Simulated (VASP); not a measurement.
# C6H6 in VASP: further runs

One molecule, C6H6, is run at these levels: PBE+D4, PBE+D3(BJ); tasks: single point.

All numbers are computed with VASP 6.6.1; they aren't measurements. Logs are shortened: lines on timing, memory, paths and dates and some standing lists are left out, and cuts for length are marked.

### 1 The molecule as given

The cell holds a molecule in a box, 12 atoms: a = 15.147 Å, b = 15.647 Å, c = 16.147 Å, α = 90.00°, β = 90.00°, γ = 90.00°.

### 2 Single point, PBE+D4

INCAR

```
PREC = Accurate ; ENCUT = 400
EDIFF = 1E-6 ; ISMEAR = 0
SIGMA = 0.01 ; LREAL = F
LASPH = T ; NELM = 100
ALGO = Normal ; ISIF = 2
LWAVE = F ; LCHARG = F
GGA = PE ; IVDW = 13
NBANDS = 27 ; ISYM = 0
```

KPOINTS

```
Automatic mesh
0
Gamma
  1 1 1
```

POSCAR

```
HC                                      
1.0
   15.1466940185      0.0000000000      0.0000000000
    0.0000000000     15.6466940185      0.0000000000
    0.0000000000      0.0000000000     16.1466940185
  C               H             
     6     6
Selective dynamics
Direct
     0.5018848714000015    0.4736544040000013    0.5808117775999975   F   F   F
     0.4658197649500168    0.4228481361864411    0.5182504631524876   T   T   T
     0.4639486992684372    0.4526338339663813    0.4366904236038758   T   T   T
     0.4981444609727536    0.5332304708598765    0.4177611761409650   T   T   T
     0.5341627608898138    0.5840597361711949    0.4803688528373751   T   T   T
     0.5360231474458309    0.5542513494561472    0.5619212810894376   T   T   T
     0.5033570474463344    0.4503615733557830    0.6445368563475976   T   T   T
     0.4391396001546097    0.3599006675379799    0.5332827760485980   T   T   T
     0.4357789163798990    0.4129652503801257    0.3877633495857581   T   T   T
     0.4967165554466729    0.5564974772449541    0.3540351687533064   T   T   T
     0.5608342813136636    0.6470337065578786    0.4655504070819678   T   T   T
     0.5641067185272426    0.5938047216224530    0.6110138015694228   T   T   T
```

Potentials or basis: VASP PAW PBE potentials, release 64 (C, H).

Run with:

```sh
$ cat potpaw_PBE.64/C/POTCAR potpaw_PBE.64/H/POTCAR > POTCAR
$ mpirun -np 4 vasp_gam > vasp.out
```

OUTCAR:

```text
PREC = Accurate
   ENCUT = 400
   EDIFF = 1E-6
   ISMEAR = 0
   LREAL = F
   LASPH = T
   NELM = 100
   ISIF = 2
   GGA = PE
   IVDW = 13
   ISYM = 0

 ion  position               nearest neighbor table
   1  0.502  0.474  0.581-   7 1.09   6 1.40   2 1.40
   2  0.466  0.423  0.518-   8 1.09   1 1.40   3 1.40
   3  0.464  0.453  0.437-   9 1.09   4 1.40   2 1.40
   4  0.498  0.533  0.418-  10 1.09   3 1.40   5 1.40
   5  0.534  0.584  0.480-  11 1.09   4 1.40   6 1.40
   6  0.536  0.554  0.562-  12 1.09   1 1.40   5 1.40
   7  0.503  0.450  0.645-   1 1.09
   8  0.439  0.360  0.533-   2 1.09
   9  0.436  0.413  0.388-   3 1.09
  10  0.497  0.556  0.354-   4 1.09
  11  0.561  0.647  0.466-   5 1.09
  12  0.564  0.594  0.611-   6 1.09

IMPORTANT INFORMATION: All symmetrisations will be switched off!
NOSYMM: (Re-)initialisation of all symmetry stuff for point group C_1.

----------------------------------------------------------------------------------------

                                     Primitive cell

  volume of cell :    3826.6968

  direct lattice vectors                    reciprocal lattice vectors
    15.146694018  0.000000000  0.000000000     0.066021008  0.000000000  0.000000000
     0.000000000 15.646694018  0.000000000     0.000000000  0.063911265  0.000000000
     0.000000000  0.000000000 16.146694018     0.000000000  0.000000000  0.061932182

  length of vectors
    15.146694018 15.646694018 16.146694018     0.066021008  0.063911265  0.061932182

  position of ions in fractional coordinates (direct lattice)
     0.501884871  0.473654404  0.580811778
     0.465819765  0.422848136  0.518250463
     0.463948699  0.452633834  0.436690424
     0.498144461  0.533230471  0.417761176
     0.534162761  0.584059736  0.480368853
     0.536023147  0.554251349  0.561921281
     0.503357047  0.450361573  0.644536856
     0.439139600  0.359900668  0.533282776
     0.435778916  0.412965250  0.387763350
     0.496716555  0.556497477  0.354035169
     0.560834281  0.647033707  0.465550407
     0.564106719  0.593804722  0.611013802

  ion indices of the primitive-cell ions
   primitive index   ion index
                 1           1
                 2           2
                 3           3
                 4           4
                 5           5
                 6           6
                 7           7
                 8           8
                 9           9
                10          10
                11          11
                12          12

----------------------------------------------------------------------------------------

 KPOINTS: Automatic mesh

Automatic generation of k-mesh.
 Grid dimensions read from file:
 generate k-points for:    1    1    1

 Generating k-lattice:

  Cartesian coordinates                     Fractional coordinates (reciprocal lattice)
     0.066021008  0.000000000  0.000000000     1.000000000  0.000000000  0.000000000
     0.000000000  0.063911265  0.000000000     0.000000000  1.000000000  0.000000000
     0.000000000  0.000000000  0.061932182     0.000000000  0.000000000  1.000000000

  Length of vectors
     0.066021008  0.063911265  0.061932182

  Shift w.r.t. Gamma in fractional coordinates (k-lattice)
     0.000000000  0.000000000  0.000000000

 Subroutine IBZKPT returns following result:
 ===========================================

 Found      1 irreducible k-points:

 Following reciprocal coordinates:
            Coordinates               Weight
  0.000000  0.000000  0.000000      1.000000
   k-points           NKPTS =      1   k-points in BZ     NKDIM =      1   number of bands    NBANDS=     28
   number of dos      NEDOS =    301   number of ions     NIONS =     12
   total plane-waves  NPLWV = ******
   dimension x,y,z NGX =   100 NGY =  108 NGZ =  108
   dimension x,y,z NGXF=   200 NGYF=  216 NGZF=  216
   ions per type =               6   6
   NGX,Y,Z   is equivalent  to a cutoff of  10.98, 11.47, 11.12 a.u.
   NGXF,Y,Z  is equivalent  to a cutoff of  21.95, 22.95, 22.24 a.u.
 SYSTEM =  unknown system
   PREC   = accura    normal or accurate (medium, high low for compatibility)
   ISTART =      0    job   : 0-new  1-cont  2-samecut
   ICHARG =      2    charge: 1-file 2-atom 10-const
   ISPIN  =      1    spin polarized calculation?
   LNONCOLLINEAR =      F non collinear calculations
   LSORBIT =      F    spin-orbit coupling
   LASPH  =      T    aspherical Exc in radial PAW
   ENCUT  =  400.0 eV  29.40 Ry    5.42 a.u.  24.70 25.52 26.33*2*pi/ulx,y,z
   NELM   =    100;   NELMIN=  2; NELMDL= -5     # of ELM steps
   EDIFF  = 0.1E-05   stopping-criterion for ELM
   LREAL  =      F    real-space projection
   EDIFFG = 0.1E-04   stopping-criterion for IOM
   NSW    =      0    number of steps for IOM
   IBRION =     -1    ionic relax: 0-MD 1-quasi-New 2-CG
   NFREE  =      0    steps in history (QN), initial steepest desc. (CG)
   ISIF   =      2    stress and relaxation
   ISYM   =      0    0-nonsym 1-usesym 2-fastsym
   POTIM  = 0.5000    time-step for ionic-motion
   TEBEG  =    0.0;   TEEND  =   0.0 temperature during run
   PSTRESS=    0.0 pullay stress
   NELECT =      30.0000    total number of electrons
   NUPDOWN=      -1.0000    fix difference up-down
   EMIN   =  10.00;   EMAX   =-10.00  energy-range for DOS
   EFERMI =   0.00;   METHOD = LEGACY
   ISMEAR =     0;   SIGMA  =   0.01  broadening in eV -4-tet -1-fermi 0-gaus
   EFERMI_NEDOS =   21; number of points for ismear=-14 and -15
   IALGO  =     38    algorithm
   IMIX   =      4    mixing-type and parameters
     AMIX     =   0.40;   BMIX     =  1.00
     AMIX_MAG =   1.60;   BMIX_MAG =  1.00
  volume/ion in A,a.u.               =     318.89      2151.99
  Fermi-wavevector in a.u.,A,eV,Ry     =   0.325217  0.614572  1.439039  0.105766
  Thomas-Fermi vector in A             =   1.216020
   LORBIT       =      0    0 simple, 1 ext, 2 COOP (PROOUT), +10 PAW based schemes
   GGA     = PE    functional components
   LHFCALC =     F    Hartree Fock is set to
   AEXX    =    0.0000 exact exchange contribution
   IVDW    =    13    specifies the selected vdW correction
   LEPSILON=     F    determine dielectric tensor
   LRPA    =     F    only Hartree local field effects (RPA)
 non-spin polarized calculation
 Gauss-broadening in eV      SIGMA  =   0.01
  energy-cutoff  :      400.00
  volume of cell :     3826.70
 maximum number of plane-waves:     34822
 NGX is ok and might be reduce to    98
   NGX = 49   NGY = 51   NGZ = 53

 number of electron      29.9999998 magnetization

 Free energy of the ion-electron system (eV)
  ---------------------------------------------------
  ext. energy  EPLUGINS =         0.00000000
  ---------------------------------------------------
  free energy    TOTEN  =       -76.03986323 eV

  energy without entropy =      -76.03986323  energy(sigma->0) =      -76.03986323

 E-fermi :  -6.0859     XC(G=0):  -0.4585

 val. band max:       -6.1992420759   @ k =   0.0000   0.0000   0.0000
 cond. band min:      -1.0974879324   @ k =   0.0000   0.0000   0.0000
 fundamental gap:      5.1017541436
 Fermi energy:        -6.0859109999

 k-point     1 :       0.0000    0.0000    0.0000
  band No.  band energies     occupation
      1     -21.0691      2.00000
      2     -18.2849      2.00000
      3     -18.2819      2.00000
      4     -14.6677      2.00000
      5     -14.6594      2.00000
      6     -12.7200      2.00000
[... 19 lines left out ...]
     26       0.9212      0.00000
     27       0.9303      0.00000
 [bands above 27 left out]

------------------------ aborting loop because EDIFF is reached ----------------------------------------

  DFT-D4 for vdW energy calculation

  Edisp (eV):   -0.29324

  FORCE on cell =-STRESS in cart. coord.  units (eV):
  Direction    XX          YY          ZZ          XY          YZ          ZX
  --------------------------------------------------------------------------------------
  -------------------------------------------------------------------------------------
  Total      -1.19392    -0.99592    -1.03981     0.12014     0.01089     0.04392
  in kB      -0.49987    -0.41698    -0.43535     0.05030     0.00456     0.01839
  external pressure =       -0.45 kB  Pullay stress =        0.00 kB

 VOLUME and BASIS-vectors are now :
 -----------------------------------------------------------------------------
  energy-cutoff  :      400.00
  volume of cell :     3826.70
      direct lattice vectors                 reciprocal lattice vectors
    15.146694018  0.000000000  0.000000000     0.066021008  0.000000000  0.000000000
     0.000000000 15.646694018  0.000000000     0.000000000  0.063911265  0.000000000
     0.000000000  0.000000000 16.146694018     0.000000000  0.000000000  0.061932182

 POSITION                                       TOTAL-FORCE (eV/Angst)
 -----------------------------------------------------------------------------------
      7.60190      7.41113      9.37819        -0.002665     -0.004251      0.014475
      7.05563      6.61618      8.36803        -0.003705     -0.008403     -0.000598
      7.02729      7.08222      7.05111         0.001003     -0.003024      0.010429
      7.54524      8.34329      6.74546         0.000569     -0.001052      0.006035
      8.09080      9.13860      7.75637        -0.000374     -0.006228      0.009729
      8.11898      8.67220      9.07317         0.004533      0.007098      0.004090
      7.62420      7.04667     10.40714        -0.000314      0.000690     -0.001389
      6.65151      5.63126      8.61075        -0.001764      0.002856     -0.019456
      6.60061      6.46154      6.26110        -0.002706     -0.005244     -0.004367
      7.52361      8.70735      5.71650        -0.000749      0.000861     -0.001552
      8.49479     10.12394      7.51710         0.003970      0.007379     -0.000368
      8.54435      9.29108      9.86585         0.002202      0.009317     -0.017026
 -----------------------------------------------------------------------------------
    total drift:                               -0.000073      0.000007     -0.000524

  FREE ENERGIE OF THE ION-ELECTRON SYSTEM (eV)
  ---------------------------------------------------
  free  energy   TOTEN  =       -76.3331037432 eV

  energy  without entropy=      -76.3331037432  energy(sigma->0) =      -76.33310374
```

Run time: 1.9 min. Hardware: 4 MPI ranks of Intel Xeon Platinum 8559C (Emerald Rapids), shared host; peak memory 0.64 GiB.

Results:

```
Free energy                     : -76.3331 eV
Largest force                   : 0.020 eV/Å
Gap between the frontier levels : 5.10 eV
Dispersion energy per atom      : -0.024 eV
```

Forces on the atoms (eV/Å):
```
C   -0.003 -0.004  0.014
C   -0.004 -0.008 -0.001
C    0.001 -0.003  0.010
C    0.001 -0.001  0.006
C    0.000 -0.006  0.010
C    0.005  0.007  0.004
H    0.000  0.001 -0.001
H   -0.002  0.003 -0.019
H   -0.003 -0.005 -0.004
H   -0.001  0.001 -0.002
H    0.004  0.007  0.000
H    0.002  0.009 -0.017
```

Caveat: the cutoff is under 1.25 times the usual one of these potentials, so pressure, stress and relaxed cells hold a basis-set (Pulay) error. PBE gaps usually lie below the measured ones, often by a third to a half.

### 3 Single point, PBE+D3(BJ)

INCAR

```
PREC = Accurate ; ENCUT = 520
EDIFF = 1E-6 ; ISMEAR = 0
SIGMA = 0.01 ; LREAL = F
LASPH = T ; NELM = 100
ALGO = Normal ; ISIF = 2
LWAVE = F ; LCHARG = F
GGA = PE ; IVDW = 12
NBANDS = 27 ; ISYM = 0
```

KPOINTS is that of step 2.

POSCAR is that of step 2.

Potentials or basis: VASP PAW PBE potentials, release 64 (C, H).

Run with:

```sh
$ cat potpaw_PBE.64/C/POTCAR potpaw_PBE.64/H/POTCAR > POTCAR
$ mpirun -np 4 vasp_gam > vasp.out
```

Wall time 2.4 min (4 MPI ranks of Intel Xeon Platinum 8559C (Emerald Rapids), shared host); peak memory 0.91 GiB.

It converged, with:

```
Free energy                     : -76.3172 eV
Largest force                   : 0.066 eV/Å
Gap between the frontier levels : 5.10 eV
Dispersion energy per atom      : -0.025 eV
```

Forces on the atoms (eV/Å):
```
C   -0.001 -0.022  0.063
C   -0.022 -0.054  0.010
C   -0.019 -0.032 -0.025
C   -0.001  0.016 -0.042
C    0.018  0.040 -0.002
C    0.024  0.036  0.041
H   -0.001  0.011 -0.030
H    0.009  0.029 -0.026
H    0.009  0.012  0.017
H    0.000 -0.009  0.027
H   -0.007 -0.019  0.006
H   -0.009 -0.007 -0.039
```

Levels at points of the mesh, in eV from the valence-band top:
| k point | band 11 | band 12 | band 13 | band 14 | band 15 | band 16 | band 17 | band 18 | band 19 | band 20 |
| --- | --- | --- | --- | --- | --- | --- | --- | --- | --- | --- |
| (0.00, 0.00, 0.00) | -2.73 | -1.87 | -1.87 | 0.00 | 0.00 | 5.10 | 5.10 | 5.76 | 6.35 | 6.36 |

PBE gaps usually lie below the measured ones, often by a third to a half.

### 4 Single point, PBE+D3(BJ)

Changes to INCAR since step 3:

```diff
@@ -1,2 +1,2 @@
-PREC = Accurate ; ENCUT = 520
+PREC = Accurate ; ENCUT = 250
 EDIFF = 1E-6 ; ISMEAR = 0
```

KPOINTS is that of step 3.

POSCAR is that of step 3.

Run with:

```sh
$ cat potpaw_PBE.64/C/POTCAR potpaw_PBE.64/H/POTCAR > POTCAR
$ mpirun -np 4 vasp_gam > vasp.out
```

Wall time 48 s (4 MPI ranks of Intel Xeon Platinum 8559C (Emerald Rapids), shared host); peak memory 0.38 GiB.

The run converged, but a check on its numbers failed (symmetry, net force, bounds or a known fault of this set-up), so they aren't taken as properties of the molecule.

Caveat: the cutoff lies under the usual one of these potentials, so the numbers hold a large basis-set error.
